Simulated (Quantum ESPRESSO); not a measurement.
# MgSe (P-6m2) in Quantum ESPRESSO: a series of runs, part 3 of 4

Quantum ESPRESSO 7.5.

### 4 Band structure, PBE

File pw.in:

```
&CONTROL
  calculation = 'scf'
  prefix = 'pwscf'
  outdir = './tmp'
  pseudo_dir = './pseudo'
  tprnfor = .true.
  tstress = .true.
  disk_io = 'low'
/
&SYSTEM
  ibrav = 0
  nat = 2
  ntyp = 2
  ecutwfc = 70
  nbnd = 14
  occupations = 'smearing'
  smearing = 'fd'
  degauss = 0.00367493
/
&ELECTRONS
  conv_thr = 4d-10
  electron_maxstep = 120
  mixing_beta = 0.5
/
ATOMIC_SPECIES
Mg    24.3050 Mg_ONCV_PBE-1.2.upf
Se    78.9710 Se_ONCV_PBE-1.2.upf
CELL_PARAMETERS angstrom
   4.4902595100    0.0000000000    0.0000000000
  -2.2451297500    3.8886788000    0.0000000000
   0.0000000000    0.0000000000    2.7588116000
ATOMIC_POSITIONS angstrom
Mg     0.0000000000    0.0000000000    0.0000000000
Se     2.2451297791    1.2962262537    1.3794058000
K_POINTS automatic
7 7 10 0 0 0
```

File pp_density.in:

```
&INPUTPP
  prefix = 'pwscf'
  outdir = './tmp'
  filplot = 'density.dat'
  plot_num = 0
/
&PLOT
  nfile = 1
  filepp(1) = 'density.dat'
  iflag = 3
  output_format = 6
  fileout = 'density.cube'
/
```

File pp_potential.in:

```
&INPUTPP
  prefix = 'pwscf'
  outdir = './tmp'
  filplot = 'potential.dat'
  plot_num = 11
/
&PLOT
  nfile = 1
  filepp(1) = 'potential.dat'
  iflag = 3
  output_format = 6
  fileout = 'potential.cube'
/
```

File pp_elf.in:

```
&INPUTPP
  prefix = 'pwscf'
  outdir = './tmp'
  filplot = 'elf.dat'
  plot_num = 8
/
&PLOT
  nfile = 1
  filepp(1) = 'elf.dat'
  iflag = 3
  output_format = 6
  fileout = 'elf.cube'
/
```

File bands.in:

```
&CONTROL
  calculation = 'bands'
  prefix = 'pwscf'
  outdir = './tmp'
  pseudo_dir = './pseudo'
  disk_io = 'low'
  verbosity = 'high'
/
&SYSTEM
  ibrav = 0
  nat = 2
  ntyp = 2
  ecutwfc = 70
  nbnd = 14
  occupations = 'smearing'
  smearing = 'fd'
  degauss = 0.00367493
/
&ELECTRONS
  conv_thr = 1d-08
  electron_maxstep = 120
  mixing_beta = 0.5
  diago_full_acc = .true.
/
ATOMIC_SPECIES
Mg    24.3050 Mg_ONCV_PBE-1.2.upf
Se    78.9710 Se_ONCV_PBE-1.2.upf
CELL_PARAMETERS angstrom
   4.4902595100    0.0000000000    0.0000000000
  -2.2451297500    3.8886788000    0.0000000000
   0.0000000000    0.0000000000    2.7588116000
ATOMIC_POSITIONS angstrom
Mg     0.0000000000    0.0000000000    0.0000000000
Se     2.2451297791    1.2962262537    1.3794058000
K_POINTS crystal
60
 0.0000000000  0.0000000000  0.0000000000 1
 0.1000000000  0.0000000000  0.0000000000 1
 0.2000000000  0.0000000000  0.0000000000 1
 0.3000000000  0.0000000000  0.0000000000 1
 0.4000000000  0.0000000000  0.0000000000 1
 0.5000000000  0.0000000000  0.0000000000 1
 0.4444444444  0.1111111111  0.0000000000 1
 0.3888888889  0.2222222222  0.0000000000 1
 0.3333333333  0.3333333333  0.0000000000 1
 0.2777777778  0.2777777778  0.0000000000 1
 0.2222222222  0.2222222222  0.0000000000 1
 0.1666666667  0.1666666667  0.0000000000 1
 0.1111111111  0.1111111111  0.0000000000 1
 0.0555555556  0.0555555556  0.0000000000 1
 0.0000000000  0.0000000000  0.0000000000 1
 0.0000000000  0.0000000000  0.0625000000 1
 0.0000000000  0.0000000000  0.1250000000 1
 0.0000000000  0.0000000000  0.1875000000 1
 0.0000000000  0.0000000000  0.2500000000 1
 0.0000000000  0.0000000000  0.3125000000 1
 0.0000000000  0.0000000000  0.3750000000 1
 0.0000000000  0.0000000000  0.4375000000 1
 0.0000000000  0.0000000000  0.5000000000 1
 0.0833333333  0.0000000000  0.5000000000 1
 0.1666666667  0.0000000000  0.5000000000 1
 0.2500000000  0.0000000000  0.5000000000 1
 0.3333333333  0.0000000000  0.5000000000 1
 0.4166666667  0.0000000000  0.5000000000 1
 0.5000000000  0.0000000000  0.5000000000 1
 0.4444444444  0.1111111111  0.5000000000 1
 0.3888888889  0.2222222222  0.5000000000 1
 0.3333333333  0.3333333333  0.5000000000 1
 0.2857142857  0.2857142857  0.5000000000 1
 0.2380952381  0.2380952381  0.5000000000 1
 0.1904761905  0.1904761905  0.5000000000 1
 0.1428571429  0.1428571429  0.5000000000 1
 0.0952380952  0.0952380952  0.5000000000 1
 0.0476190476  0.0476190476  0.5000000000 1
 0.0000000000  0.0000000000  0.5000000000 1
 0.5000000000  0.0000000000  0.5000000000 1
 0.5000000000  0.0000000000  0.4500000000 1
 0.5000000000  0.0000000000  0.4000000000 1
 0.5000000000  0.0000000000  0.3500000000 1
 0.5000000000  0.0000000000  0.3000000000 1
 0.5000000000  0.0000000000  0.2500000000 1
 0.5000000000  0.0000000000  0.2000000000 1
 0.5000000000  0.0000000000  0.1500000000 1
 0.5000000000  0.0000000000  0.1000000000 1
 0.5000000000  0.0000000000  0.0500000000 1
 0.5000000000  0.0000000000  0.0000000000 1
 0.3333333333  0.3333333333  0.0000000000 1
 0.3333333333  0.3333333333  0.0555555556 1
 0.3333333333  0.3333333333  0.1111111111 1
 0.3333333333  0.3333333333  0.1666666667 1
 0.3333333333  0.3333333333  0.2222222222 1
 0.3333333333  0.3333333333  0.2777777778 1
 0.3333333333  0.3333333333  0.3333333333 1
 0.3333333333  0.3333333333  0.3888888889 1
 0.3333333333  0.3333333333  0.4444444444 1
 0.3333333333  0.3333333333  0.5000000000 1
```

Potentials or basis: SG15 PBE 1.2.

Launch:

```sh
OMP_NUM_THREADS=1 pw.x -in pw.in > pw.out
OMP_NUM_THREADS=1 pp.x -in pp_density.in > pp_density.out
OMP_NUM_THREADS=1 pp.x -in pp_potential.in > pp_potential.out
OMP_NUM_THREADS=1 pp.x -in pp_elf.in > pp_elf.out
OMP_NUM_THREADS=1 pw.x -in bands.in > bands.out
```

pw.out:

```text
This program is part of the open-source Quantum ESPRESSO suite
     for quantum simulation of materials; please cite
[... 9 lines left out ...]
     --------------------
     sticks:   dense  smooth     PW     G-vecs:    dense   smooth      PW
     Sum        1393    1393    421                25779    25779    4191

     Using Slab Decomposition

     bravais-lattice index     =            0
     lattice parameter (alat)  =       8.4854  a.u.
     unit-cell volume          =     325.0814 (a.u.)^3
     number of atoms/cell      =            2
     number of atomic types    =            2
     number of electrons       =        16.00
     number of Kohn-Sham states=           14
     kinetic-energy cutoff     =      70.0000  Ry
     charge density cutoff     =     280.0000  Ry
     scf convergence threshold =      4.0E-10
     mixing beta               =       0.5000
     number of iterations used =            8  plain     mixing
     Exchange-correlation= PBE
                           (   1   4   3   4   0   0   0)

     celldm(1)=   8.485361  celldm(2)=   0.000000  celldm(3)=   0.000000
     celldm(4)=   0.000000  celldm(5)=   0.000000  celldm(6)=   0.000000

     crystal axes: (cart. coord. in units of alat)
               a(1) = (   1.000000   0.000000   0.000000 )
               a(2) = (  -0.500000   0.866025   0.000000 )
               a(3) = (   0.000000   0.000000   0.614399 )

     reciprocal axes: (cart. coord. in units 2 pi/alat)
               b(1) = (  1.000000  0.577350 -0.000000 )
[... 85 lines left out ...]
        k(   47) = (   0.2857143   0.4948717   0.6510426), wk =   0.0489796
        k(   48) = (   0.2857143   0.4948717  -0.8138032), wk =   0.0244898

     Dense  grid:    25779 G-vectors     FFT dimensions: (  45,  45,  27)

     Initial potential from superposition of free atoms

     starting charge      15.9167, renormalised to      16.0000
     Starting wfcs are random

     Self-consistent Calculation

     iteration #  1     ecut=    70.00 Ry     beta= 0.50
     Davidson diagonalization with overlap
     ethr =  1.00E-02,  avg # of iterations =  8.2

     Threshold (ethr) on eigenvalues was too large:
     Diagonalizing with lowered threshold

     Davidson diagonalization with overlap
     ethr =  3.36E-04,  avg # of iterations =  2.5

     total energy              =    -127.60728052 Ry
     estimated scf accuracy    <       0.05163911 Ry
[... 43 lines left out ...]
     iteration #  8     ecut=    70.00 Ry     beta= 0.50
     Davidson diagonalization with overlap
     ethr =  1.95E-11,  avg # of iterations =  2.0

     End of self-consistent calculation

          k = 0.0000 0.0000 0.0000 (  3205 PWs)   bands (ev):

   -70.3484 -37.1080 -37.1080 -37.0590  -8.4129   2.6099   2.6099   4.3530
     9.1394   9.1394   9.1933  11.9525  15.5489  20.9342
[... 233 lines left out ...]
   -70.3414 -37.1360 -37.1004 -37.1003  -5.5440   0.1894   3.2485   4.0632
     7.7150   8.8928  10.5764  13.7800  14.6894  15.5701

     the Fermi energy is     6.9476 ev

!    total energy              =    -127.61730194 Ry
     estimated scf accuracy    <          1.6E-10 Ry
     smearing contrib. (-TS)   =      -0.00077399 Ry
     internal energy E=F+TS    =    -127.61652796 Ry

     The total energy is F=E-TS. E is the sum of the following terms:
     one-electron contribution =     -83.47004490 Ry
     hartree contribution      =      40.22418346 Ry
     xc contribution           =     -18.04093210 Ry
     ewald contribution        =     -66.32973441 Ry

     convergence has been achieved in   8 iterations

     Forces acting on atoms (cartesian axes, Ry/au):

     atom    1 type  1   force =     0.00000000    0.00000000    0.00000000
     atom    2 type  2   force =     0.00000000    0.00000000    0.00000000

     Total force =     0.000000     Total SCF correction =     0.000000

     Computing stress (Cartesian axis) and pressure

          total   stress  (Ry/bohr**3)                   (kbar)     P=       26.36
  -0.00013050   0.00000000   0.00000000          -19.20        0.00        0.00
   0.00000000  -0.00013050  -0.00000000            0.00      -19.20       -0.00
   0.00000000   0.00000000   0.00079859            0.00        0.00      117.48

=------------------------------------------------------------------------------=
   JOB DONE.
=------------------------------------------------------------------------------=
```

pp_density.out:

```text
This program is part of the open-source Quantum ESPRESSO suite
     for quantum simulation of materials; please cite
         "P. Giannozzi et al., J. Phys.:Condens. Matter 21 395502 (2009);
         "P. Giannozzi et al., J. Phys.:Condens. Matter 29 465901 (2017);
         "P. Giannozzi et al., J. Chem. Phys. 152 154105 (2020);
     in publications or presentations arising from this work. More details at

     IMPORTANT: XC functional enforced from input :
     Exchange-correlation= PBE
                           (   1   4   3   4   0   0   0)
     Any further DFT definition will be discarded
     Please, verify this is what you really want

     G-vector sticks info
     --------------------
     sticks:   dense  smooth     PW     G-vecs:    dense   smooth      PW
     Sum        1393    1393    421                25779    25779    4191

     Using Slab Decomposition

     Calling punch_plot, plot_num =   0
     Writing data to file  density.dat
     Reading data from file  density.dat

     Writing data to be plotted to file density.cube
     Plot Type: 3D                     Output format: Gaussian cube

=------------------------------------------------------------------------------=
   JOB DONE.
=------------------------------------------------------------------------------=
```

It took 49 s on 1 thread of Arm Neoverse V2, shared host; peak memory 0.1 GiB.

Results:

- Free energy: -1736.3218 eV
- Pressure: 2.6 GPa
- Band gap on the k mesh: none (metal or under the smearing width)

Levels at the corners of the path, in eV from the Fermi level:
```
point  band 5  band 6  band 7  band 8  band 9  band 10  band 11  band 12
    Γ  -15.36   -4.34   -4.34   -2.59    2.19     2.19     2.25     5.00
    M  -15.10   -6.89   -4.86   -0.84    2.37     4.00     6.20     7.11
    K  -15.06   -6.69   -5.74    1.34    2.39     3.12     3.51     8.61
    Γ  -15.36   -4.34   -4.34   -2.59    2.19     2.19     2.25     5.00
    A  -12.70   -7.17   -1.97   -1.97    1.07     3.43     4.57     4.57
    L  -12.51   -6.79   -3.86   -2.37    0.46     2.63     3.46     5.04
    H  -12.48   -6.74   -3.69   -2.98    0.81     1.73     3.78     7.52
    A  -12.70   -7.17   -1.97   -1.97    1.07     3.43     4.57     4.57
    L  -12.51   -6.79   -3.86   -2.37    0.46     2.63     3.46     5.04
    M  -15.10   -6.89   -4.86   -0.84    2.37     4.00     6.20     7.11
    K  -15.06   -6.69   -5.74    1.34    2.39     3.12     3.51     8.61
    H  -12.48   -6.74   -3.69   -2.98    0.81     1.73     3.78     7.52
```

(Continued in part 4 of 4.)
